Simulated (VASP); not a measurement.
CaBeBC:

```
CELL_PARAMETERS angstrom
3.30873 0.00000 0.00000
-1.65436 2.86544 0.00000
0.00000 0.00000 5.13044
ATOMIC_POSITIONS crystal
Ca 0.33333 0.66667 0.52855
Be 0.00000 0.00000 0.97873
B 0.66667 0.33333 0.14802
C 0.66667 0.33333 0.86833
```

The cell was built by a generator and needn't be a form met in nature.

```yaml
Program: VASP 6.6.1
Task: relaxation of cell and atoms
Functional: BLYP
Potentials_or_basis: VASP PAW PBE potentials, release 64 (Ca_sv, Be, B, C)
Cutoff: 600 eV
k_mesh: 7 × 7 × 4
Occupations: fermi-dirac, width 0.05 eV
Spin: no spin polarisation
```

At the start: pressure 2.2 GPa; volume 12.16 Å³/atom.

**Question.** How do energy, volume and symmetry change on relaxing?

**Answer.** Over 13 steps the energy falls by 3.8 meV/atom and the volume is 12.52 Å³/atom (+3.0 %); space group P3m1 (No. 156, to 0.05 Å).

The path:
```
step  energy change (eV)  largest force (eV/Å)  pressure (GPa)  volume (Å³)
   1              0.0000                0.4720            2.19        48.64
   2              0.0002                1.1225            1.82        49.82
   3             -0.0095                0.3451            1.94        49.23
   4             -0.0108                0.2741           -1.64        50.85
   5             -0.0150                0.0238           -0.04        50.08
   6             -0.0150                0.0207            0.00        50.07
   7             -0.0151                0.0286            0.02        50.08
   8             -0.0151                0.0358            0.02        50.09
   9             -0.0151                0.0236           -0.06        50.10
  10             -0.0151                0.0066           -0.03        50.10
  11             -0.0151                0.0069           -0.04        50.10
  12             -0.0151                0.0053           -0.02        50.09
  13             -0.0151                0.0035            0.00        50.08
```

Final structure:
```cif
data_structure
_symmetry_space_group_name_H-M 'P 1'
_symmetry_Int_Tables_number 1
_cell_length_a 3.3477
_cell_length_b 3.3477
_cell_length_c 5.1596
_cell_angle_alpha 90.000
_cell_angle_beta 90.000
_cell_angle_gamma 120.000
_cell_volume 50.08
loop_
_atom_site_label
_atom_site_type_symbol
_atom_site_fract_x
_atom_site_fract_y
_atom_site_fract_z
_atom_site_occupancy
Ca1 Ca 0.33333 0.66667 0.52746 1
Be1 Be 0.00000 0.00000 0.97804 1
B1 B 0.66667 0.33333 0.14722 1
C1 C 0.66667 0.33333 0.87090 1
```

Caveat: the PAW data sets were made with another functional, which shifts forces and pressure a little.

Time and hardware: the BLYP cell relaxation behind this (4 atoms in its input) took 6.5 min of wall time on one MPI rank of Intel Xeon Platinum 8488C (Sapphire Rapids). Command: `mpirun -np 1 vasp_std > vasp.out`. The host was shared, so the time is rough.
